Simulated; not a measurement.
## Al started on a Cu site and Cu started on a Ga site, 9.63 Å apart on the ideal sites in chalcopyrite CuGaSe2, 64 atoms, charge 0

All numbers come from an electronic-structure code (PAW, plane waves, no spin–orbit coupling) at the single k point (¼, ¼, ¼) without its symmetry partners. The atoms were relaxed with PBEsol in a fixed cell; other functionals are single points on those atoms unless said otherwise. The valence top and gap of the host come from the perfect supercell at Γ, which can miss a band edge that doesn't fold there, PBEsol gap 0.10 eV, HSE06 gap 1.39 eV.

Cell: a = 11.140 Å, b = 11.140 Å, c = 11.071 Å, α = 90.00°, β = 90.00°, γ = 90.00°.

Nearest atoms after relaxation, from the placed atom (for vacancies from the middle of the vacant sites): Se at 2.43 Å, Se at 2.43 Å, Se at 2.43 Å, Se at 2.43 Å.

Chemical potentials μ are those of reference phases of the elements at zero temperature by the same functional (the usual solids, diamond for C, grey Sn, and the molecules H2, N2, O2, F2, Cl2, Br2 and S8).

```
functional  E(defect) − E(host) − Σ nμ + q·E_VBM (eV)  monopole (eV)  alignment (eV)  formation energy at E_F = VBM (eV)  moment (μB)            wall time, shared host
    PBEsol                                       0.81           0.00            0.00                                0.81  0 (no spin)  13 s on NVIDIA H100 (relaxation)
     HSE06                                       1.08           0.00            0.00                                1.08  0 (no spin)               91 s on NVIDIA H100
```

HSE06 one-electron levels near the gap (the ten most localised at most), from the host's valence top:

| level (eV) | spin | filling | atoms sharing it | element of the atom with most weight |
| --- | --- | --- | --- | --- |
| -0.30 | both | 2.00 | 30.5 | spread |
| -0.14 | both | 2.00 | 8.7 | Cu |
| 0.14 | both | 2.00 | 14.5 | Cu |
| 0.15 | both | 2.00 | 15.2 | Cu |

All elements are taken at their own reference at once; growth conditions shift these energies, within the limits that competing phases set.

The runs had no spin; a d shell or close levels can favour a state with a moment.

One k point and a cell of this size can leave errors of several tenths of an eV in such numbers.
